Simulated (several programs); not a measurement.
**What each method gives for BBi (honeycomb monolayer)**

BBi as a honeycomb monolayer, relaxed with r2SCAN in the unnamed code, was computed with several methods. In-plane lattice: a = 3.855 Å, b = 3.855 Å, γ = 120.0°; thickness between the outer nuclei 0.48 Å. B has 3 Bi at 2.28 Å; Bi has 3 B at 2.28 Å. All values are calculated for a non-magnetic cell, which may be hypothetical.

```
B Bi
1.0
     3.85480    0.00000    0.00000
    -1.92740    3.33835    0.00000
     0.00000    0.00000   24.60000
B Bi
1 1
Cartesian
  0.0000 2.2256 7.9589
  1.9274 1.1128 8.4411
```
Periodic in the plane only; c spans the vacuum.

Gaps and times are for a single point on this cell. Times are rough, from shared hosts (AMD EPYC 7R13 Processor; Arm Neoverse V1; NVIDIA H100 80GB HBM3), and each method has its own mesh and cell size. PM6 (MOPAC), PM7 (MOPAC), GFN1-xTB (tblite), GFN2-xTB (tblite) treat a cluster of cells at its zone centre, which samples few k points: where these miss a band edge, the gap comes out too large for that reason alone. Gaps from k meshes are read at a limited set of points (mesh, symmetry points, PBE's band edges), so each method's own least gap may be somewhat smaller. xTB and the PM methods were fitted mostly to molecules, and can miss a solid's gap by electronvolts. Minimal bases can be far off for gaps. Times of the plane-wave ladder aren't listed, since it ran on unlike processors and cards. GLLB-SC's gap includes the derivative discontinuity. d marks a direct gap, i an indirect one (no mark: not told apart), a dash a value that wasn't computed or didn't pass its checks.

```csv
method,kind,gap (eV),atoms computed,processor time
PM6 (MOPAC),semi-empirical,3.55,cluster,–
PM7 (MOPAC),semi-empirical,4.51,cluster,–
GFN1-xTB (tblite),tight binding,0.30,cluster,–
GFN2-xTB (tblite),tight binding,0.55,cluster,–
light PBE (260 eV and a coarse mesh),light plane-wave,0.47 d,2,3 s
PBE/single zeta (GPAW),small basis,0.57 d,2,–
LDA,semilocal,0.52 d,2,–
PBE,semilocal,0.50 d,2,–
PBE+SOC,semilocal,0.50 d,2,–
r2SCAN,semilocal,0.65 d,2,–
r2SCAN0,hybrid,1.55 d,2,–
GLLB-SC (GPAW),model potential,0.77,2,–
PBE0,hybrid,1.41 d,2,–
HSE06,hybrid,0.85 d,2,–
LC-ωPBE,hybrid,4.59 d,2,–
HSE06+SOC,hybrid,0.82 d,2,–
```

Against HSE06 (0.85 eV) and with closed or daggered gaps left aside, the nearest gap at the points sampled is that of HSE06+SOC (-0.03 eV) and the farthest that of LC-ωPBE (+3.74 eV). HSE06 is only a yardstick of convenience, and nearness to it can be luck.

Only the rows marked +SOC include spin-orbit coupling.
